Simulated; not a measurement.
input.yaml

```yaml
crystal:
  lattice:
    - [2.5297998218, 0.0, 0.0]
    - [-1.2648999109, 2.1908709122, 0.0]
    - [0.0, 0.0, 4.5354782163]
  atoms:
    - { symbol: V, position: [0.3333333333, 0.6666666667, 0.25] }
    - { symbol: V, position: [0.6666666667, 0.3333333333, 0.75] }
hamiltonian:
  xc: r2scan
  pseudopotentials:
    kind: paw
    paw:
      V: "pseudopotentials/V.paw"
basis:
  ecutwfc: 500
  fft_grid_basis: typed
kpoints:
  mp_grid: { grid: [16, 16, 8], shift: [0, 0, 0] }
magnetization:
  spin_polarized: false
scf:
  occupations: { method: fermi_dirac, width: 0.1 }
  lower_state_search: "off"
output:
  stress: true
```

Output

```
Engine: dft, x86_64-unknown-linux-gnu
Pseudopotentials: kind: paw
Pseudopotential: V, paw, valence charge 13, recommended cutoff 500 eV (meta_gga) 
Functional definition: r2SCAN
  parameter k0 = 0.174
  parameter k1 = 0.065
  parameter a1 = 4.9479
  exchange = r2scan_x(k0 = k0, k1 = k1, a1 = a1)
  correlation = r2scan_c
Crystal: 2 atoms, lattice volume = 25.138 Å³
Basis set: ecut = 500 eV, 659 PW (Γ), exchange–correlation on 80×80×144 points (64 copies of the dense FFT grid, shifted against one another)
Bands: 17, of which v1, the nominal top of the filled ones, is band 13 counted from 1 (12 counted from 0)
Symmetry: 24 space group operations
Space group: P63/mmc (ITA 194), of the structure as read, at distance tolerance 2.9e-5 Å
k-points: 150 of 2048
Non-local potential: V, projectors of the file, l = 0: 3, l = 1: 2, l = 2: 3, l = 3: 1
PAW form: soft (Blöchl's): semilocal exchange-correlation on the pseudo side does not see the compensation charge
PAW frozen core: V, regenerated for the run's functional (the file was generated under x = pbe(κ = 0.804, μ = 0.2195149727645171), c = pbe(β = 0.06672455060314922))
PAW one-centre angular grid: V, 590 points (default); XC on 160 Gauss nodes
Initial density: superposition of atomic densities (neutral atoms: chi_scale 0, normalization atom), corrected by the library's trained network
Initial wavefunctions: pseudopotential atomic-orbital guess
Functional: x = r2scan, c = r2scan; τ floored in thin density (d = 2e-4 eV/Å³)
SCF iter   1: F=-5833.511437 eV  HF=-5833.451332 eV  |F-HF|=6.01e-2  |Δ(HF+E_count)|=         —  Δρ=1.25e-2  dr2=2.18e-2  dr2_τ=5.65e-2  ethr=1.77e-3  ⟨swp⟩=4.0  Hψ=9957  notcnv=0
SCF iter   2: F=-5833.531870 eV  HF=-5833.530240 eV  |F-HF|=1.63e-3  |Δ(HF+E_count)|=   7.89e-2  Δρ=3.90e-3  dr2=8.78e-4  dr2_τ=2.78e-4  ethr=8.37e-5  ⟨swp⟩=2.0  Hψ=6589  notcnv=0
SCF iter   3: F=-5833.532158 eV  HF=-5833.531697 eV  |F-HF|=4.61e-4  |Δ(HF+E_count)|=   1.46e-3  Δρ=1.89e-3  dr2=1.95e-4  dr2_τ=6.82e-5  ethr=3.38e-6  ⟨swp⟩=2.3  Hψ=4364  notcnv=0
SCF iter   4: F=-5833.532206 eV  HF=-5833.532203 eV  |F-HF|=3.09e-6  |Δ(HF+E_count)|=   5.06e-4  Δρ=2.61e-4  dr2=6.40e-6  dr2_τ=7.64e-7  ethr=7.48e-7  ⟨swp⟩=2.9  Hψ=5381  notcnv=0
SCF iter   5: F=-5833.532206 eV  HF=-5833.532205 eV  |F-HF|=2.45e-7  |Δ(HF+E_count)|=   2.32e-6  Δρ=5.50e-5  dr2=2.38e-7  dr2_τ=2.82e-8  ethr=2.46e-8  ⟨swp⟩=2.9  Hψ=4768  notcnv=0
SCF iter   6: F=-5833.532206 eV  HF=-5833.532206 eV  |F-HF|=2.89e-9  |Δ(HF+E_count)|=   2.86e-7  Δρ=9.80e-6  dr2=1.13e-8  dr2_τ=9.89e-10  ethr=3.85e-10  ⟨swp⟩=4.0  Hψ=7786  notcnv=0
SCF 1 converged in 6 iterations: F = -5833.532206 eV  dr2 = 1.13e-8
SCF converged after 6 iterations
Free energy (F): -5833.532206 eV
Harris-Foulkes:  -5833.532206 eV  (|F-HF|=2.89e-9)
Internal energy: -5833.433867 eV  (E = F + TS)
E sigma→0 (E₀):  -5833.483036 eV
Entropy (-TS):   -0.098339 eV (-49.170 meV/atom)
Fermi energy:    18.272243 eV
--- Per-component energies (eV) ---
  E_band       = -280.839972
  E_kinetic    = 677.915111
  E_local      = -1695.804679  (includes V_loc(G=0)·N_el)
  E_nonlocal   = -89.555730
  E_hartree    = 792.158245
  E_xc         = -254.651939
  E_vxc        = -370.930524  (∫ρ·V_xc dr)
  E_paw        = -2244.016938  (= ΣΔE_a)
  E_vpaw       = -411.679956  (= ΣTr[D̂ρ^β])
  E_aug_tail   = 0.000377  (compensation charges beyond the density's cutoff)
  E_vtau       = 24.896251  (kinetic-family band-sum trace: ∫τ·v_τ [+ j·A + Jᵃ·Aᵃ] dr)
  E_ewald      = -3018.946752
  E_core_change = -0.531562  (= ΣΔE_core)
  E_smearing   = -0.098339  (= −TS)
  E_closure    = -0.000000  (closes the sum)
  Σ components = -5833.532206   (vs F -5833.532206, Δ=0.00e0)
--- Stress (GPa, compression-positive) ---
       17.577376       0.000000       0.000000
        0.000000      17.577376       0.000000
        0.000000       0.000000      18.144726
  P = ⅓ Tr σ = 17.7665 GPa (177.665 kbar)
```

Command:

```sh
dft run input.yaml --threads 1 --pin off --max-ram 3584MiB --backend cpu --events-out ev --progress --plain --runs-dir out
```

On 1 thread of Intel(R) Xeon(R) Platinum 8259CL CPU @ 2.50GHz (Skylake/Cascade Lake) (shared host) this took about 14 s of wall time and 11 s of CPU time.
